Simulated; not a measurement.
# NbMo3S8: stable or not

The cell was found from a structure generator's guess, not taken from experiment.

Method: DFT PBE, scalar-relativistic, plane waves, PAW. Settings of the last relaxation (12-atom cell): 420 eV, 12×12×2 k points, Gaussian smearing of 0.10 eV, no spin polarisation.

```yaml
crystal:
  lattice:
    - [3.25574, 0.00000, 0.00000]
    - [-1.62787, 2.81955, 0.00000]
    - [0.00000, 0.00000, 26.55632]
  atoms:
    - { symbol: Nb, position: [0.00000, 0.00000, 0.50000] }
    - { symbol: Mo, position: [0.00000, 0.00000, 0.00000] }
    - { symbol: Mo, position: [0.00000, 0.00000, 0.24935] }
    - { symbol: Mo, position: [0.00000, 0.00000, 0.75065] }
    - { symbol: S, position: [0.33333, 0.66667, 0.05836] }
    - { symbol: S, position: [0.33333, 0.66667, 0.30769] }
    - { symbol: S, position: [0.33333, 0.66667, 0.56003] }
    - { symbol: S, position: [0.33333, 0.66667, 0.80904] }
    - { symbol: S, position: [0.66667, 0.33333, 0.19096] }
    - { symbol: S, position: [0.66667, 0.33333, 0.43997] }
    - { symbol: S, position: [0.66667, 0.33333, 0.69231] }
    - { symbol: S, position: [0.66667, 0.33333, 0.94164] }
```

Formation energies are uncorrected and refer to the elements' standard structures at the same level.

**Question.** These tests were run: energy against the elements; phonons on a 3×3×1 q mesh; elastic tensor. What do they show?

**Answer.**

```tsv
test	result
energy against the elements	−0.70 eV/atom
phonons on a 3×3×1 q mesh	imaginary modes down to 195i cm⁻¹
elastic tensor	least eigenvalue 1 GPa
```

It fails one test: phonons on a 3×3×1 q mesh. So it isn't even a local minimum. Undecided within the accuracy: elastic tensor.

No dispersion correction is applied, so the spacing and binding between layers, chains or molecules are poorly described. An odd number of electrons in the primitive cell allows no gap without spin; a larger cell or a magnetic state could open one. The reference form of S is held partly by dispersion forces, which this level lacks. The run for the phonons used a 12×12×2 k mesh and Fermi–Dirac smearing of 0.15 eV. The run for the elastic tensor used a 12×12×2 k mesh and Fermi–Dirac smearing of 0.15 eV.

Wall-clock times, where recorded: PBE single point (12 atoms), 2.9 s; PBE cell relaxation (2 runs, 12 atoms), 14 to 15 s each; PBE elastic-constant run (12 atoms), 4.8 min; PBE phonon run, 18 min. They ran on 4 threads of AMD EPYC 9B45 (Zen 5). Launch command: `dft run input.yaml --threads 4 --pin off --max-ram 8192MiB --backend cpu --events-out ev --progress --plain --runs-dir out`. This isn't a like-for-like benchmark. The hosts were shared with other jobs. The program was a development build.
